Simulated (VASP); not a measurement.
The system is VSe.

```xyz
4
Lattice="0.0000 3.3195 3.3195 3.3195 0.0000 3.3195 3.3195 3.3195 0.0000" Properties=species:S:1:pos:R:3 pbc="T T T"
V     0.0000    0.0000    0.0000
V     3.3195    3.3195    3.3195
Se    1.6598    1.6598    1.6598
Se    4.9793    4.9793    4.9793
```

The cell comes from a database or a generator and needn't be the stable form of this composition.

Base run:

```yaml
Program: VASP 6.6.1
Functional: PBEsol
Potentials_or_basis: VASP PAW PBE potentials, release 64 (V_sv, Se)
Cutoff: 520 eV
k_mesh: 5 × 5 × 5
Occupations: gaussian, width 0.05 eV
Spin: collinear spin, antiferromagnetic start
Starting_moments: "[2.0, -2.0, 0.0, 0.0] μB"
Hubbard_terms: V d U = 6 eV
```

Its results: band gap on the k mesh none (metal or under the smearing width); pressure -0.8 GPa; net moment 0.00 μB per cell; site moments V +2.85, -2.85; Se +0.00 μB.

The run is repeated on the same cell with these changes: hubbard terms from V d U = 6 eV to V d U = 3 eV; further incar settings from ALGO = Normal; EDIFF = 1e-06 to ALGO = Normal; EDIFF = 1e-07. What comes out?

Band gap on the k mesh none (metal or under the smearing width); pressure -5.8 GPa; net moment 0.00 μB per cell; site moments V +2.70, -2.70; Se +0.00 μB.

Caveats: the PAW data sets were made with another functional, which shifts forces and pressure a little.

Not every run made on this cell is shown here.

Time and hardware: of two timed runs behind this (PBEsol+U single point; inputs of 4 atoms), the shorter took 72 s of wall time and the longer 82 s, on one MPI rank of Intel Xeon Platinum 8175M (Skylake/Cascade Lake). Launch command: `mpirun -np 1 vasp_std > vasp.out`. The hosts were shared with other jobs, which can slow a run.
